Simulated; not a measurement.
# Forms of GeP₅: one energy to predict

Theory: DFT PBE, scalar-relativistic, plane waves, PAW. Settings: cutoff 420 eV, Γ-centred meshes spaced at most about 0.3 Å⁻¹, and about 0.25 Å⁻¹ or finer for metals (2π included), Gaussian smearing. No spin polarisation.

All energies are static (0 K, no zero-point motion). Rows are sorted by volume; energies count from the lowest form computed. Coordination counts P atoms around Ge (those within 1.25 times the shortest such distance or 1.15 times the sum of covalent radii, 1.27 where that leaves under three; a plus sign parts nearer from farther groups; the shortest distance is added where it exceeds 1.18 times the sum of covalent radii). The table shows 5 of 6 forms computed.

| row | form | source | atoms | coordination | V (Å³/atom) | gap on mesh (eV) | ΔE (meV/atom) |
| --- | --- | --- | --- | --- | --- | --- | --- |
| 1 | P6/mmm | invented | 6 | Ge 6+12 from 2.8 Å | 16.4 | 0 | 274 |
| 2 | F-43m | invented | 6 | Ge 16 from 3.1 Å | 17.0 | 0 | 299 |
| 3 | P6/mmm | invented | 6 | Ge 6 from 3.1 Å | 17.4 | 0 | 0 |
| 4 | I4/mmm | invented | 6 | Ge 8+4 from 2.7 Å | 18.2 | 0 | 99 |
| 5 | P-6m2 | invented | 6 | Ge 21 from 3.8 Å | 20.7 | 0 | ? |

The cell of row 5:

```
CELL_PARAMETERS angstrom
6.90701 0.00000 0.00000
-3.45351 5.98165 0.00000
0.00000 0.00000 3.00521
ATOMIC_POSITIONS crystal
Ge 0.66667 0.33333 0.50000
P 0.15195 0.84805 0.00000
P 0.15195 0.30391 0.00000
P 0.69609 0.84805 0.00000
P 0.33333 0.66667 0.00000
P 0.00000 0.00000 0.50000
```

**Question.** Estimate the missing energy, and say where the row ranks.

**Answer.** 0.36 eV/atom, which puts it above row 2, the highest in the table. Counting P atoms around Ge, row 5 has Ge 21 from 3.8 Å and the lowest form (row 3) has Ge 6 from 3.1 Å. Row 5 and the lowest form (row 3) both hold P–P bonds in all directions.

An observed structure of this formula, if there is one, may be missing.

Weakly bound directions are ill-defined at this level, which has no dispersion term (P6/mmm at 16.4 Å³/atom), and this can change margins and order among such cells. In P6/mmm at 17.4 Å³/atom, I4/mmm, P6/mmm at 16.4 Å³/atom, F-43m, P-6m2 an odd number of electrons in the primitive cell allows no gap without spin; a larger cell or a magnetic state could open one. Cells relaxed within their symmetry can be saddle points. Some candidate types were left out of the draw beforehand, so a known form may be missing.

The estimate of 0.36 eV/atom for row 5 is chemically reasonable. Its cell is a phosphorus framework with germanium in the channels, too far from any P for a normal Ge–P bond. The Ge–Ge contacts along the 3.00521 Å axis are also stretched well beyond a single bond and can compensate only partly. The framework itself is strained: one P site is planar and another is overcoordinated, whereas phosphorus prefers three pyramidal bonds and a lone pair.

Ge–P contact alone does not set the order, however. Rows 2 and 3 share the same shortest distance yet lie at opposite ends of the computed energies, and row 1 has shorter contacts than row 3 but lies far above it. This suggests that the phosphorus network matters at least as much.

Known GeP₅ is layered, with Ge and P sharing three-connected sites at normal bond lengths. None of the listed forms reproduces that bonding, possibly because some candidate types were left out of the draw, so row 3 is a reference for this set rather than a credible ground state.
